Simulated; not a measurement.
Theory: DFT PBE, scalar-relativistic, plane waves, PAW. All cells share a 420 eV cutoff and Γ-centred k meshes spaced at most about 0.3 Å⁻¹ (about 0.25 or finer for metals, 2π included). No spin polarisation.

Formation energies are uncorrected and refer to the elements' standard structures at the same level.

All energies are static (0 K, no zero-point motion). Larger cells and other orderings weren't all tried, so the list isn't exhaustive.

A search for Si₅Mo₂ gave 7 distinct relaxed structures. Coordination counts Si atoms around Mo (those within 1.25 times the shortest such distance or 1.15 times the sum of covalent radii, 1.27 where that leaves under three; a plus sign parts nearer from farther groups). Cells relaxed within their symmetry can be saddle points.

Question: What is the best candidate for Si₅Mo₂?

Answer: The one with space group P1 (No. 1), reached from: a relaxed cell, shaken at random and relaxed again. It has a = 4.582 Å, b = 4.645 Å, c = 5.894 Å, α = 72.1°, β = 70.7°, γ = 70.7°, 15.6 Å³/atom, no gap on the mesh. Around Si on its first site lie 2 Mo at 2.39–2.43 Å, 3 Si at 2.45–2.47 Å, 1 Si at 2.69 Å, 1 Mo at 2.88 Å and 2 Si at 2.90–3.04 Å; around Si on its second site lie 4 Si at 2.47–2.55 Å, 2 Mo at 2.49–2.53 Å, 1 Mo at 2.78 Å and 1 Si at 2.90 Å; around Si on its third site lie 3 Si at 2.44–2.60 Å, 4 Mo at 2.55–2.69 Å and 1 Si at 2.75 Å; around Mo on its first site lie 8 Si at 2.39–2.67 Å; 3 more sites not described. Its energy over the elements is −0.10 eV/atom. It lies below the elements, which doesn't yet make it stable against other compounds or structures. An observed structure of this formula, if there is one, may be missing.

```cif
data_structure
_symmetry_space_group_name_H-M 'P 1'
_symmetry_Int_Tables_number 1
_cell_length_a 4.5823
_cell_length_b 4.6447
_cell_length_c 5.8938
_cell_angle_alpha 72.113
_cell_angle_beta 70.664
_cell_angle_gamma 70.702
_cell_volume 108.93
loop_
_atom_site_label
_atom_site_type_symbol
_atom_site_fract_x
_atom_site_fract_y
_atom_site_fract_z
_atom_site_occupancy
Si1 Si 0.61696 0.62440 0.96083 1
Si2 Si 0.17277 0.31091 0.94796 1
Si3 Si 0.79126 0.81371 0.50981 1
Si4 Si 0.32643 0.31972 0.48860 1
Si5 Si 0.97582 0.82237 0.06927 1
Mo1 Mo 0.35286 0.88846 0.29137 1
Mo2 Mo 0.76390 0.22045 0.73216 1
```

Question: How much higher is the P-3m1 structure with 14.6 Å³/atom and coordination Mo 3+6 (reached from: random cell)?

Answer: 0.41 eV/atom. It has no gap on its mesh. It holds Si–Si bonds in all directions (shortest 2.32 Å).

Question: How much higher is the C2/m structure with 15.6 Å³/atom and coordination Mo 8 (reached from: random cell)?

Answer: 0.31 eV/atom. It has no gap on its mesh. It holds Si–Si bonds in all directions (shortest 2.38 Å).
